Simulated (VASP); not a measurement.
# SmAs (Fm-3m) in VASP: single point with PBE

Aim: the single point of SmAs with PBE.

All numbers are computed with VASP 6.6.1; they aren't measurements. Logs are shortened: lines on timing, memory, paths and dates and some standing lists are left out, and cuts for length are marked.

### Step 1. The structure

It takes space group Fm-3m (No. 225, cubic). The conventional cell has a = 5.921 Å, b = 5.921 Å, c = 5.921 Å, α = 90.00°, β = 90.00°, γ = 90.00°. Sm (site symmetry m-3m) has 6 As at 2.96 Å as nearest neighbours. Around As (site symmetry m-3m) lie 6 Sm at 2.96 Å.

The cell comes from a database or a generator and needn't be the stable form of this composition.

### Step 2. Single point, PBE, collinear spin, typed start

INCAR

```
SYSTEM = SmAs
  PREC = Accurate
  ENCUT = 520
  EDIFF = 1E-7
  ISMEAR = 0
  SIGMA = 0.05
  LREAL = .FALSE.
  LASPH = .TRUE.
  NELM = 150
  ALGO = Normal
  ISIF = 2
  LWAVE = .FALSE.
  LCHARG = .TRUE.
  ISPIN = 2
  MAGMOM = 5 0
  LORBIT = 11
  LMAXMIX = 6
  GGA = PE
  LELF = .TRUE.
  LVHAR = .TRUE.
  NBANDS = 22
```

KPOINTS

```
Automatic mesh
0
G
  6 6 6
  0 0 0
```

POSCAR

```
SmAs
1.0
    0.0000000000      2.9605007371      2.9605007371
    2.9605007371      0.0000000000      2.9605007371
    2.9605007371      2.9605007371      0.0000000000
Sm As
1 1
Direct
    0.5000000000      0.5000000000      0.5000000000
    0.0000000000      0.0000000000      0.0000000000
```

Potentials or basis: VASP PAW PBE potentials, release 64 (Sm, As).

Started as:

```bash
cat potpaw_PBE.64/Sm/POTCAR potpaw_PBE.64/As/POTCAR > POTCAR
mpirun -np 1 vasp_std > vasp.out
```

OUTCAR:

```text
SYSTEM = SmAs
   PREC = Accurate
   ENCUT = 520
   EDIFF = 1E-7
   ISMEAR = 0
   LREAL = .FALSE.
   LASPH = .TRUE.
   NELM = 150
   ISIF = 2
   ISPIN = 2
   LORBIT = 11
   GGA = PE

 ion  position               nearest neighbor table
   1  0.500  0.500  0.500-   2 2.96   2 2.96   2 2.96   2 2.96   2 2.96   2 2.96
   2  0.000  0.000  0.000-   1 2.96   1 2.96   1 2.96   1 2.96   1 2.96   1 2.96

  LATTYP: Found a face centered cubic cell.
 ALAT       =     5.9210014742

  Lattice vectors:

 A1 = (   0.0000000000,   2.9605007371,   2.9605007371)
 A2 = (   2.9605007371,   0.0000000000,   2.9605007371)
 A3 = (   2.9605007371,   2.9605007371,   0.0000000000)

Analysis of symmetry for initial positions (statically):
=====================================================================
 Subroutine PRICEL returns:
 Original cell was already a primitive cell.

 Routine SETGRP: Setting up the symmetry group for a
 face centered cubic supercell.

 Subroutine GETGRP returns: Found 48 space group operations
 (whereof 48 operations were pure point group operations)
 out of a pool of 48 trial point group operations.

The static configuration has the point symmetry O_h .

Analysis of symmetry for dynamics (positions and initial velocities):
=====================================================================
 Subroutine PRICEL returns:
 Original cell was already a primitive cell.

 Routine SETGRP: Setting up the symmetry group for a
 face centered cubic supercell.

 Subroutine GETGRP returns: Found 48 space group operations
 (whereof 48 operations were pure point group operations)
 out of a pool of 48 trial point group operations.

The dynamic configuration has the point symmetry O_h .

Analysis of structural, dynamic, and magnetic symmetry:
=====================================================================
 Subroutine PRICEL returns:
 Original cell was already a primitive cell.

 Routine SETGRP: Setting up the symmetry group for a
 face centered cubic supercell.

 Subroutine GETGRP returns: Found 48 space group operations
 (whereof 48 operations were pure point group operations)
 out of a pool of 48 trial point group operations.

The overall configuration has the point symmetry O_h .

 Subroutine INISYM returns: Found 48 space group operations
 (whereof 48 operations are pure point group operations),
 and found     1 'primitive' translations

----------------------------------------------------------------------------------------

                                     Primitive cell

  volume of cell :      51.8950

  direct lattice vectors                    reciprocal lattice vectors
     0.000000000  2.960500737  2.960500737    -0.168890348  0.168890348  0.168890348
     2.960500737  0.000000000  2.960500737     0.168890348 -0.168890348  0.168890348
     2.960500737  2.960500737  0.000000000     0.168890348  0.168890348 -0.168890348

  length of vectors
     4.186780294  4.186780294  4.186780294     0.292526664  0.292526664  0.292526664

  position of ions in fractional coordinates (direct lattice)
     0.500000000  0.500000000  0.500000000
     0.000000000  0.000000000  0.000000000

  ion indices of the primitive-cell ions
   primitive index   ion index
                 1           1
                 2           2

----------------------------------------------------------------------------------------

 KPOINTS: Automatic mesh

Automatic generation of k-mesh.
 Grid dimensions read from file:
 generate k-points for:    6    6    6

 Generating k-lattice:

  Cartesian coordinates                     Fractional coordinates (reciprocal lattice)
    -0.028148391  0.028148391  0.028148391     0.166666667  0.000000000  0.000000000
     0.028148391 -0.028148391  0.028148391     0.000000000  0.166666667  0.000000000
     0.028148391  0.028148391 -0.028148391     0.000000000  0.000000000  0.166666667

  Length of vectors
     0.048754444  0.048754444  0.048754444

  Shift w.r.t. Gamma in fractional coordinates (k-lattice)
     0.000000000  0.000000000  0.000000000

 Subroutine IBZKPT returns following result:
 ===========================================

 Found     16 irreducible k-points:

 Following reciprocal coordinates:
            Coordinates               Weight
  0.000000  0.000000  0.000000      1.000000
  0.166667  0.000000  0.000000      8.000000
  0.333333  0.000000  0.000000      8.000000
  0.500000  0.000000  0.000000      4.000000
  0.166667  0.166667  0.000000      6.000000
  0.333333  0.166667  0.000000     24.000000
[... 8 lines left out ...]
 -0.333333  0.333333  0.166667     24.000000
 -0.333333  0.500000  0.166667     12.000000
   k-points           NKPTS =     16   k-points in BZ     NKDIM =     16   number of bands    NBANDS=     22
   number of dos      NEDOS =    301   number of ions     NIONS =      2
   total plane-waves  NPLWV =  32768
   dimension x,y,z NGX =    32 NGY =   32 NGZ =   32
   dimension x,y,z NGXF=    64 NGYF=   64 NGZF=   64
   ions per type =               1   1
   NGX,Y,Z   is equivalent  to a cutoff of  12.71, 12.71, 12.71 a.u.
   NGXF,Y,Z  is equivalent  to a cutoff of  25.41, 25.41, 25.41 a.u.
 SYSTEM =  SmAs
   PREC   = accura    normal or accurate (medium, high low for compatibility)
   ISTART =      0    job   : 0-new  1-cont  2-samecut
   ICHARG =      2    charge: 1-file 2-atom 10-const
   ISPIN  =      2    spin polarized calculation?
   LNONCOLLINEAR =      F non collinear calculations
   LSORBIT =      F    spin-orbit coupling
   LASPH  =      T    aspherical Exc in radial PAW
   ENCUT  =  520.0 eV  38.22 Ry    6.18 a.u.   7.78  7.78  7.78*2*pi/ulx,y,z
   NELM   =    150;   NELMIN=  2; NELMDL= -5     # of ELM steps
   EDIFF  = 0.1E-06   stopping-criterion for ELM
   LREAL  =      F    real-space projection
   EDIFFG = 0.1E-05   stopping-criterion for IOM
   NSW    =      0    number of steps for IOM
   IBRION =     -1    ionic relax: 0-MD 1-quasi-New 2-CG
   NFREE  =      0    steps in history (QN), initial steepest desc. (CG)
   ISIF   =      2    stress and relaxation
   ISYM   =      2    0-nonsym 1-usesym 2-fastsym
   POTIM  = 0.5000    time-step for ionic-motion
   TEBEG  =    0.0;   TEEND  =   0.0 temperature during run
   PSTRESS=    0.0 pullay stress
   NELECT =      21.0000    total number of electrons
   NUPDOWN=      -1.0000    fix difference up-down
   EMIN   =  10.00;   EMAX   =-10.00  energy-range for DOS
   EFERMI =   0.00;   METHOD = LEGACY
   ISMEAR =     0;   SIGMA  =   0.05  broadening in eV -4-tet -1-fermi 0-gaus
   EFERMI_NEDOS =   21; number of points for ismear=-14 and -15
   IALGO  =     38    algorithm
   IMIX   =      4    mixing-type and parameters
     AMIX     =   0.40;   BMIX     =  1.00
     AMIX_MAG =   1.60;   BMIX_MAG =  1.00
  volume/ion in A,a.u.               =      25.95       175.10
  Fermi-wavevector in a.u.,A,eV,Ry     =   1.210894  2.288258 19.949733  1.466264
  Thomas-Fermi vector in A             =   2.346426
   LORBIT       =     11    0 simple, 1 ext, 2 COOP (PROOUT), +10 PAW based schemes
   GGA     = PE    functional components
   LHFCALC =     F    Hartree Fock is set to
   AEXX    =    0.0000 exact exchange contribution
   IVDW    =     0    specifies the selected vdW correction
   LEPSILON=     F    determine dielectric tensor
   LRPA    =     F    only Hartree local field effects (RPA)
 spin polarized calculation
 Gauss-broadening in eV      SIGMA  =   0.05
  energy-cutoff  :      520.00
  volume of cell :       51.90
 maximum number of plane-waves:      1411
   NGX = 15   NGY = 15   NGZ = 15

 number of electron      21.0000004 magnetization       5.1920201

 Free energy of the ion-electron system (eV)
  ---------------------------------------------------
  ext. energy  EPLUGINS =         0.00000000
  ---------------------------------------------------
  free energy    TOTEN  =       -16.38901985 eV

  energy without entropy =      -16.36822510  energy(sigma->0) =      -16.37862247

 E-fermi :   3.1030     XC(G=0): -10.1097

 val. band max:        3.1013180832   @ k =   0.3333   0.1667   0.0000
 cond. band min:       3.1054821328   @ k =   0.1667   0.1667   0.0000
 fundamental gap:      0.0041640496
 Fermi energy:         3.1030235431

 spin component 1

 k-point     1 :       0.0000    0.0000    0.0000
  band No.  band energies     occupation
      1     -36.3268      1.00000
      2     -15.7155      1.00000
      3     -15.7155      1.00000
      4     -15.7155      1.00000
      5      -6.9736      1.00000
      6       2.3222      1.00000
[... 14 lines left out ...]
     21       7.2147      0.00000
     22      11.5229      0.00000
[... 351 lines left out ...]
 k-point    16 :      -0.3333    0.5000    0.1667
  band No.  band energies     occupation
      1     -36.3039      1.00000
      2     -15.9468      1.00000
      3     -15.8649      1.00000
      4     -15.8375      1.00000
      5      -6.0394      1.00000
      6       1.6716      1.00000
[... 14 lines left out ...]
     21      11.2688      0.00000
     22      13.3772      0.00000
 Fermi energy:         3.1030235431

 spin component 2

 k-point     1 :       0.0000    0.0000    0.0000
  band No.  band energies     occupation
      1     -33.8949      1.00000
      2     -13.9620      1.00000
      3     -13.9620      1.00000
      4     -13.9620      1.00000
      5      -7.0714      1.00000
      6       3.6907      0.00000
[... 14 lines left out ...]
     21       7.4754      0.00000
     22      12.0698      0.00000
[... 352 lines left out ...]
  band No.  band energies     occupation
      1     -33.8644      1.00000
      2     -14.2598      1.00000
      3     -14.1540      1.00000
      4     -14.1272      1.00000
      5      -6.1695      1.00000
      6       1.8135      1.00000
[... 14 lines left out ...]
     21      11.7417      0.00000
     22      13.8078      0.00000

------------------------ aborting loop because EDIFF is reached ----------------------------------------

  FORCE on cell =-STRESS in cart. coord.  units (eV):
  Direction    XX          YY          ZZ          XY          YZ          ZX
  --------------------------------------------------------------------------------------
  -------------------------------------------------------------------------------------
  Total        1.0600959      1.0600959      1.0600959     -0.0000000      0.0000000     -0.0000000
  in kB       32.7288115     32.7288115     32.7288115     -0.0000000      0.0000000     -0.0000000
  external PRESSURE =      32.7288115 kB  Pullay stress =       0.0000000 kB

 VOLUME and BASIS-vectors are now :
 -----------------------------------------------------------------------------
  energy-cutoff  :      520.00
  volume of cell :       51.90
      direct lattice vectors                 reciprocal lattice vectors
     0.000000000  2.960500737  2.960500737    -0.168890348  0.168890348  0.168890348
     2.960500737  0.000000000  2.960500737     0.168890348 -0.168890348  0.168890348
     2.960500737  2.960500737  0.000000000     0.168890348  0.168890348 -0.168890348

 POSITION                                       TOTAL-FORCE (eV/Angst)
 -----------------------------------------------------------------------------------
      2.96050      2.96050      2.96050        -0.000000     -0.000000      0.000000
      0.00000      0.00000      0.00000         0.000000      0.000000     -0.000000
 -----------------------------------------------------------------------------------
    total drift:                               -0.000000     -0.000000      0.000000

  FREE ENERGIE OF THE ION-ELECTRON SYSTEM (eV)
  ---------------------------------------------------
  free  energy   TOTEN  =       -16.3890198488 eV

  energy  without entropy=      -16.3682250954  energy(sigma->0) =      -16.37862247

 total charge

# of ion       s       p       d       f       tot
--------------------------------------------------
    1        2.033   5.668   0.489   5.340  13.531
    2        1.223   1.614   0.013   0.000   2.850
--------------------------------------------------
tot          3.256   7.283   0.502   5.340  16.381

 magnetization (x)

# of ion       s       p       d       f       tot
--------------------------------------------------
    1       -0.018  -0.098   0.045   5.268   5.196
    2       -0.010  -0.138   0.003   0.000  -0.144
--------------------------------------------------
tot         -0.028  -0.236   0.048   5.268   5.052
```

It took 96 s on 1 thread of Intel Xeon Platinum 8488C (Sapphire Rapids), shared host; peak memory 0.22 GiB.

What came out:

```yaml
Free_energy: -16.3890 eV
Pressure: 3.3 GPa
Band_gap_on_the_k_mesh: none (metal or under the smearing width)
Net_moment: 5.19 μB per cell
Site_moments: Sm +5.20; As -0.14 μB
Valence_electrons_inside_the_program's_atomic_spheres: Sm 13.53; As 2.85
```

Levels at points of the mesh, in eV from the Fermi level:
Spin up:
```
           k point  band 9  band 10  band 11  band 12  band 13  band 14  band 15  band 16  band 17  band 18
(0.00, 0.00, 0.00)   -0.56     0.05     0.05     0.05     1.74     1.74     1.74     2.18     2.18     2.18
(0.50, 0.00, 0.00)   -0.50    -0.31    -0.31    -0.31    -0.05    -0.05     0.06     4.79     4.79     4.81
(0.50, 0.50, 0.00)   -0.45    -0.33    -0.15    -0.15    -0.04     0.25     0.89     0.89     4.26     5.38
```
Spin down:
| k point | band 5 | band 6 | band 7 | band 8 | band 9 | band 10 | band 11 | band 12 |
| --- | --- | --- | --- | --- | --- | --- | --- | --- |
| (0.00, 0.00, 0.00) | -10.17 | 0.59 | 0.59 | 0.59 | 2.66 | 2.66 | 2.66 | 3.49 |
| (0.50, 0.00, 0.00) | -8.67 | -3.29 | -1.31 | -1.31 | 3.21 | 3.29 | 3.29 | 3.56 |
| (0.50, 0.50, 0.00) | -9.52 | -1.35 | 0.00 | 0.00 | 0.62 | 3.37 | 3.54 | 3.54 |

Caveat: the magnetic or orbital state may not be the lowest; spin-orbit coupling is left out, which moves the levels of the heavy elements; without U or exact exchange the f levels are misplaced, which can shift volumes. The state reached can hang on the start; a lower one may exist.
